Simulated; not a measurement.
# Ti2C: properties of a relaxed candidate

The task, for Ti2C: see how the gap depends on the functional.

Program: an electronic-structure code. Level of theory: DFT PBE, scalar-relativistic, plane waves, PAW, unless a step names another level. These are calculated values, not measurements.

1 further run of the same task is left out (it didn't finish).

## 1. The structure to begin with

It takes space group Pmmn (No. 59, orthorhombic). Conventional cell: a = 3.076 Å, b = 4.275 Å, c = 6.059 Å, α = 90.00°, β = 90.00°, γ = 90.00°. Ti (site symmetry mm2) has 2 C at 2.08 Å as nearest neighbours. Ti (site symmetry mm2) is surrounded by 4 C at 2.14 to 2.15 Å. C (site symmetry mm2) has 6 Ti at 2.08 to 2.15 Å as nearest neighbours.

Structure file:

```cif
data_structure
_symmetry_space_group_name_H-M 'Pmmn:1'
_symmetry_Int_Tables_number 59
_cell_length_a 3.0765
_cell_length_b 4.2748
_cell_length_c 6.0594
_cell_angle_alpha 90.000
_cell_angle_beta 90.000
_cell_angle_gamma 90.000
_cell_volume 79.69
loop_
_atom_site_label
_atom_site_type_symbol
_atom_site_symmetry_multiplicity
_atom_site_Wyckoff_symbol
_atom_site_fract_x
_atom_site_fract_y
_atom_site_fract_z
_atom_site_occupancy
Ti1 Ti 2 b 0.00000 0.50000 0.63213 1
Ti2 Ti 2 b 0.00000 0.50000 0.10744 1
C1 C 2 a 0.50000 0.50000 0.86272 1
```

It is the end of an earlier relaxation with the same method, from a generated guess; it needn't be the stable form of this composition. At a tolerance of 0.05 Å it has space group Pmmn (No. 59); it has 13.28 Å³/atom, an uncorrected energy of -0.62 eV/atom over the elements and, on its mesh, gap none (metal).

## 2. The same geometry with r2SCAN

Contents of input.yaml:

```yaml
crystal:
  lattice:
    - [3.0764601, 0.0, 0.0]
    - [0.0, 4.2747511, 0.0]
    - [0.0, 0.0, 6.0594261]
  atoms:
    - { symbol: Ti, position: [0.0, 0.5, 0.632134] }
    - { symbol: Ti, position: [0.0, 0.5, 0.107439] }
    - { symbol: Ti, position: [0.5, 0.0, 0.367866] }
    - { symbol: Ti, position: [0.5, 0.0, 0.892561] }
    - { symbol: C, position: [0.5, 0.5, 0.862716] }
    - { symbol: C, position: [0.0, 0.0, 0.137284] }
basis:
  ecutwfc: 500
kpoints:
  mp_grid: { grid: [12, 10, 6] }
  band_path:
    path:
      - [[0.0, 0.0, 0.0], [0.5, 0.0, 0.0], [0.5, 0.5, 0.0], [0.0, 0.5, 0.0], [0.0, 0.0, 0.0], [0.0, 0.0, 0.5], [0.5, 0.0, 0.5], [0.5, 0.5, 0.5], [0.0, 0.5, 0.5], [0.0, 0.0, 0.5]]
      - [[0.5, 0.0, 0.0], [0.5, 0.0, 0.5]]
      - [[0.0, 0.5, 0.0], [0.0, 0.5, 0.5]]
      - [[0.5, 0.5, 0.0], [0.5, 0.5, 0.5]]
    npoints: 14
hamiltonian:
  xc: r2scan
scf:
  occupations: { method: gaussian, width: 0.1 }
  n_extra_bands: 15
output:
  forces: true
  stress: true
  eigenvalues: true
  populations: true
  dos: { projected: true, de: 0.02, nscf_kmesh: { grid: [15, 12, 8] } }
  bader: true
  write_density: true
  write_potential: true
  elf: true
  volumetric_format: npy
```

Command:

```
$ dft run input.yaml --threads 4 --pin off --max-ram 8192MiB --backend cpu --events-out ev --progress --plain --runs-dir out
```

Standard output:

```text
Warning: RAYON_NUM_THREADS=4 ignored (pool sized by the plan → 4); use --threads N
scf.n_extra_bands = 15 over 28 filled bands (N_el = 56.0): the run solves 43 bands
Engine: dft, aarch64-unknown-linux-gnu
Pseudopotentials: kind: paw
Pseudopotential: Ti, paw, valence charge 12, recommended cutoff 500 eV (meta_gga), Ti.paw
Pseudopotential: C, paw, valence charge 4, recommended cutoff 500 eV (meta_gga), C.paw
Functional definition: r2SCAN
  parameter k0 = 0.174
  parameter k1 = 0.065
  parameter a1 = 4.9479
  exchange = r2scan_x(k0 = k0, k1 = k1, a1 = a1)
  correlation = r2scan_c
Crystal: 6 atoms, lattice volume = 79.688 Å³
Basis set: ecut = 500 eV, 2043 PW (Γ), exchange–correlation on 96×128×180 points (64 copies of the dense FFT grid, shifted against one another)
Bands: 43, of which v1, the nominal top of the filled ones, is band 28 counted from 1 (27 counted from 0)
Symmetry: 8 space group operations
Space group: Pmmn (ITA 59), of the structure as read, at distance tolerance 4.3e-5 Å
k-points: 168 of 720
Non-local potential: Ti, projectors of the file, l = 0: 3, l = 1: 2, l = 2: 3, l = 3: 1
Non-local potential: C, projectors of the file, l = 0: 2, l = 1: 2, l = 2: 1
PAW form: soft (Blöchl's): semilocal exchange-correlation on the pseudo side does not see the compensation charge
PAW frozen core: Ti, regenerated for the run's functional (the file was generated under x = pbe(κ = 0.804, μ = 0.2195149727645171), c = pbe(β = 0.06672455060314922))
PAW frozen core: C, regenerated for the run's functional (the file was generated under x = pbe(κ = 0.804, μ = 0.2195149727645171), c = pbe(β = 0.06672455060314922))
PAW one-centre angular grid: Ti, 590 points (default); XC on 160 Gauss nodes
PAW one-centre angular grid: C, 302 points (default); XC on 239 of its mesh's 2573 points in the sphere
Initial density: superposition of atomic densities (neutral atoms: chi_scale 0, normalization atom), corrected by the library's trained network
Initial wavefunctions: pseudopotential atomic-orbital guess
Functional: x = r2scan, c = r2scan; τ floored in thin density (d = 2e-4 eV/Å³)
SCF iter   1: F=—  HF=-10525.012754 eV  |F-HF|=—  |Δ(HF+E_count)|=         —  Δρ=1.71e-2  dr2=3.48e-1  dr2_τ=3.26e-1  ethr=1.77e-3  ⟨swp⟩=5.2  Hψ=26175  notcnv=0  defer=28
preconditioner: auto → Kerker (q_TF=auto, 2.573 Å⁻¹)  [metal: Δε(μ)=0.012 eV  Ē_g=6.989 eV  σ=0.100 eV  W_gap=0.07  n_scr=24 (ndim 8)  ℏωp=20.4 eV  f_vac=0.000  D(μ)=3.61/eV (n_scr^D=32)]
SCF iter   2: F=—  HF=-10525.099510 eV  |F-HF|=—  |Δ(HF+E_count)|=   8.68e-2  Δρ=7.07e-3  dr2=4.49e-2  dr2_τ=6.76e-3  ethr=6.21e-4  ⟨swp⟩=2.6  Hψ=13099  notcnv=0  defer=1290
SCF iter   3: F=—  HF=-10525.099552 eV  |F-HF|=—  |Δ(HF+E_count)|=   4.21e-5  Δρ=3.90e-3  dr2=2.07e-2  dr2_τ=1.36e-3  ethr=8.02e-5  ⟨swp⟩=2.0  Hψ=8742  notcnv=0  defer=1290
SCF iter   4: F=—  HF=-10525.099564 eV  |F-HF|=—  |Δ(HF+E_count)|=   1.15e-5  Δρ=1.96e-3  dr2=1.78e-3  dr2_τ=1.74e-4  ethr=3.69e-5  ⟨swp⟩=1.8  Hψ=6237  notcnv=0  defer=1290
SCF iter   5: F=—  HF=-10525.100578 eV  |F-HF|=—  |Δ(HF+E_count)|=   1.01e-3  Δρ=2.98e-4  dr2=7.57e-5  dr2_τ=3.82e-6  ethr=3.18e-6  ⟨swp⟩=2.6  Hψ=9656  notcnv=0  defer=1290
SCF iter   6: F=—  HF=-10525.100602 eV  |F-HF|=—  |Δ(HF+E_count)|=   2.42e-5  Δρ=7.45e-5  dr2=5.26e-6  dr2_τ=1.06e-6  ethr=1.35e-7  ⟨swp⟩=2.0  Hψ=9228  notcnv=0  defer=1290
SCF iter   7: F=—  HF=-10525.100602 eV  |F-HF|=—  |Δ(HF+E_count)|=   4.64e-7  Δρ=3.08e-5  dr2=1.18e-6  dr2_τ=2.07e-8  ethr=9.39e-9  ⟨swp⟩=2.5  Hψ=8446  notcnv=0  defer=1290
SCF iter   8: F=-10525.100603 eV  HF=-10525.100603 eV  |F-HF|=5.13e-8  |Δ(HF+E_count)|=   1.26e-7  Δρ=6.75e-6  dr2=7.91e-8  dr2_τ=2.06e-9  ethr=1.79e-10  ⟨swp⟩=10.7  Hψ=42930  notcnv=0
SCF 1 converged in 8 iterations: F = -10525.100603 eV  dr2 = 7.91e-8
NSCF: frozen V_eff on 172 k-points
NSCF: frozen V_eff on 280 k-points
SCF converged after 8 iterations
Free energy (F): -10525.100603 eV
Harris-Foulkes:  -10525.100603 eV  (|F-HF|=5.13e-8)
Internal energy: -10525.082757 eV  (E = F + TS)
E sigma→0 (E₀):  -10525.091680 eV
Entropy (-TS):   -0.017845 eV (-2.974 meV/atom)
Fermi energy:    13.244409 eV
--- Per-component energies (eV) ---
  E_band       = -651.695834
  E_kinetic    = 1269.439353
  E_local      = -3554.946963  (includes V_loc(G=0)·N_el)
  E_nonlocal   = 76.452258
  E_hartree    = 1454.496599
  E_xc         = -469.626410
  E_vxc        = -666.219588  (∫ρ·V_xc dr)
  E_paw        = -4425.474690  (= ΣΔE_a)
  E_vpaw       = -728.792865  (= ΣTr[D̂ρ^β])
  E_aug_tail   = 0.000366  (compensation charges beyond the density's cutoff)
  E_vtau       = 43.376291  (kinetic-family band-sum trace: ∫τ·v_τ [+ j·A + Jᵃ·Aᵃ] dr)
  E_ewald      = -4874.359894
  E_core_change = -1.063376  (= ΣΔE_core)
  E_smearing   = -0.017845  (= −TS)
  E_closure    = 0.000000  (closes the sum)
  Σ components = -10525.100603   (vs F -10525.100603, Δ=0.00e0)
--- Forces (eV/Å), atoms counted from 1 ---
  atom   1  Ti     0.00000000     0.00000000     0.09301900
  atom   2  Ti     0.00000000     0.00000000    -0.03893217
  atom   3  Ti     0.00000000     0.00000000    -0.09301900
  atom   4  Ti     0.00000000     0.00000000     0.03893217
  atom   5  C      0.00000000     0.00000000     0.00449384
  atom   6  C      0.00000000     0.00000000    -0.00449384
  max |Σ_I F_I| component: 0.00e0 eV/Å
--- Stress (GPa, compression-positive) ---
       -1.157384       0.000000       0.000000
        0.000000      -1.228563       0.000000
        0.000000       0.000000      -0.968655
  P = ⅓ Tr σ = -1.1182 GPa (-11.182 kbar)
--- Band table (eV; the first three rows and the last of 168) ---
  k-point 0: bands = ["-46.0286", "-45.9810", "-45.7964", "-45.7217", "-21.3834", "-21.3276", "-21.3236", "-21.1641", "-21.1171", "-21.0858", "-21.0077", "-20.9960", "-20.8954", "-20.8600", "-20.8179", "-20.7745", "0.8329", "2.1919", "8.5032", "9.1068", "10.0269", "10.5702", "10.7476", "10.7586", "10.8477", "11.6032", "11.7639", "13.5441", "13.8883", "14.0371", "14.1749", "15.2093", "15.2364", "15.3546", "15.5439", "16.2080", "16.5640", "16.6706", "16.9054", "16.9092", "17.3881", "17.6420", "18.1805"]
  k-point 1: bands = ["-46.0271", "-45.9822", "-45.7967", "-45.7216", "-21.3751", "-21.3381", "-21.2890", "-21.1976", "-21.0908", "-21.0820", "-21.0168", "-21.0019", "-20.8936", "-20.8764", "-20.8191", "-20.7744", "0.8673", "2.1670", "8.2679", "9.2064", "9.9931", "10.6364", "10.7789", "10.8486", "10.8657", "11.6714", "11.9537", "13.5465", "13.9305", "14.0705", "14.0894", "15.0791", "15.1717", "15.1724", "15.8141", "15.9676", "16.4288", "16.6266", "16.7772", "16.8695", "17.3961", "17.6522", "18.5108"]
  k-point 2: bands = ["-46.0240", "-45.9850", "-45.7973", "-45.7213", "-21.3526", "-21.3323", "-21.2459", "-21.2401", "-21.0723", "-21.0626", "-21.0363", "-21.0152", "-20.9141", "-20.8902", "-20.8216", "-20.7741", "0.9416", "2.1113", "7.9771", "9.1907", "9.9409", "10.7562", "10.8210", "10.9021", "11.2083", "11.7023", "12.3733", "13.5806", "13.8905", "14.0412", "14.0998", "14.7714", "15.0527", "15.1397", "15.5930", "15.9706", "16.1083", "16.5077", "16.7540", "16.7744", "17.4113", "17.5949", "18.9371"]
  k-point 167: bands = ["-45.9782", "-45.9782", "-45.7393", "-45.7393", "-21.3578", "-21.3578", "-21.2871", "-21.2871", "-21.2321", "-21.2321", "-21.0788", "-21.0788", "-20.9592", "-20.9592", "-20.8480", "-20.8480", "2.8760", "2.8760", "8.1141", "8.1141", "9.4953", "9.4953", "9.9659", "9.9659", "12.4811", "12.4811", "12.5218", "12.5218", "13.2629", "13.2629", "14.5754", "14.5754", "16.1581", "16.1581", "16.3562", "16.3562", "16.4051", "16.4051", "17.0720", "17.0720", "17.3846", "17.3846", "19.1212"]
--- Löwdin populations: 6 sites ---
  site symbol       q [e]
     0     Ti     11.5002
     1     Ti     11.3340
     2     Ti     11.5002
     3     Ti     11.3340
     4      C      4.9330
     5      C      4.9330
  spilling = 0.008312 (of n_electrons = 56.000000)
--- Bader charges: 6 sites ---
  site symbol  charge [e]  shift [e]
     0     Ti      0.7963     0.0001
     1     Ti      1.4096     0.0004
     2     Ti      0.7963     0.0001
     3     Ti      1.4095     0.0004
     4      C     -2.2058     0.0004
     5      C     -2.2058     0.0004
  estimated error of the sums over rays = 7.0e-4 e
```

Run time: 46 s. Hardware: 4 threads of Arm Neoverse V2, shared host; peak memory 1.1 GiB.

Site by site:

```csv
atom,Löwdin electrons,Bader charge (e),Bader volume (Å³)
Ti1,11.50,+0.80,15.3
Ti2,11.33,+1.41,10.5
Ti3,11.50,+0.80,15.3
Ti4,11.33,+1.41,10.5
C5,4.93,-2.21,14.0
C6,4.93,-2.21,14.0
```

The Löwdin counts miss 0.47 of the 56 electrons, which the atomic orbitals do not span, so they are no charges.

bands.tsv at the labelled points (eV, zero at the Fermi level; the bands nearest the Fermi level):

```tsv
point	band 25	band 26	band 27	band 28	band 29	band 30	band 31	band 32
Γ	-2.40	-1.64	-1.48	0.30	0.64	0.79	0.93	1.97
X	-1.63	-1.63	-1.47	-1.47	1.11	1.11	2.03	2.03
S	-0.69	-0.69	-0.60	-0.60	-0.08	-0.08	1.29	1.29
Y	-1.43	-1.43	-0.57	-0.57	0.59	0.59	1.66	1.66
Γ	-2.40	-1.64	-1.48	0.30	0.64	0.79	0.93	1.97
Z	-1.70	-1.66	-0.65	0.45	0.46	0.83	0.88	1.37
U	-1.60	-1.60	-1.20	-1.20	0.96	0.96	1.17	1.17
R	-0.76	-0.76	-0.72	-0.72	0.02	0.02	1.33	1.33
T	-1.11	-1.11	-0.58	-0.58	0.61	0.61	1.21	1.21
Z	-1.70	-1.66	-0.65	0.45	0.46	0.83	0.88	1.37
X	-1.63	-1.63	-1.47	-1.47	1.11	1.11	2.03	2.03
U	-1.60	-1.60	-1.20	-1.20	0.96	0.96	1.17	1.17
Y	-1.43	-1.43	-0.57	-0.57	0.59	0.59	1.66	1.66
T	-1.11	-1.11	-0.58	-0.58	0.61	0.61	1.21	1.21
S	-0.69	-0.69	-0.60	-0.60	-0.08	-0.08	1.29	1.29
R	-0.76	-0.76	-0.72	-0.72	0.02	0.02	1.33	1.33
```

States per cell in windows of 1 eV, from dos.tsv and pdos.tsv (zero at the Fermi level):

```csv
from,to,total,Ti 4s,Ti 3d,C 2p
-5,-4,2.76,0.46,0.80,1.33
-4,-3,4.82,0.28,1.78,2.55
-3,-2,3.31,0.06,1.43,1.72
-2,-1,3.96,0.66,2.69,0.33
-1,0,3.91,0.15,3.42,0.13
0,1,4.60,0.10,4.20,0.15
1,2,4.85,0.05,4.58,0.14
2,3,6.71,0.05,6.32,0.22
3,4,7.45,0.15,6.56,0.46
```

The solved bands begin to run out at 4.8 eV, so nothing above is shown.

Below -5 eV lie 37 or so more states.

Density in a lattice plane of the grid's cell (edges 3.08 and 6.06 Å, at 0.000 of the third edge), which holds Ti and C.

Ten even steps from '0' (0.13 e/Å³) to '9' (10.06 e/Å³):
```
000036763000
000148984100
000037873000
000013431000
000000000000
000000000000
000000000000
000000000000
000000000000
000000100000
000014541000
000048984000
000148984100
000025652000
000001110000
110000000001
111000000011
111000000011
110000000001
000001210000
```
Columns run along the first of these edges and rows up along the second, over one cell in 12 and 20 even steps from the bottom left corner. Atoms in the plane (fractional): Ti at (0.50, 0.37), Ti at (0.50, 0.89), C at (0.00, 0.14).

ELF in the same plane.

Ten even steps from ' ' (0.00) to '@' (0.79):
```
##++::--##**==**##--::++
==::..++##::  ::##++..::
--::..++%%++::++%%++..::
==--..::**%%%%%%**::..--
**++::..::--==--::..::++
%%%%**--::......::--**%%
@@@@%%##++==--==++##%%@@
@@@@%%**==--::--==**%%@@
%%%%++::....  ....::++%%
**==::..::==++==::..::==
--::..--##%%##%%##--..::
--....++%%==..==%%++....
++--..==##--  --##==..--
%%##----**##**##**----##
@@@@##----==++==----##@@
++##@@%%==......==%%@@##
  --%%@@##--::--##@@%%--
::++@@@@##--..--##@@@@++
%%@@@@##--::::::--##@@@@
@@@@**::--**##**--::**@@
```
Columns run along the first of these edges and rows up along the second, over one cell in 12 and 20 even steps from the bottom left corner. Atoms in the plane (fractional): Ti at (0.50, 0.37), Ti at (0.50, 0.89), C at (0.00, 0.14).

Both are smooth fields of the valence electrons: close to the nuclei they are not physical.

Maxima of ELF outside the ion cores: 0.81 in the shell around C, 0.7 Å from C; 0.80 between the atoms, 2.1 Å from Ti.

[end of part 1 of 2]
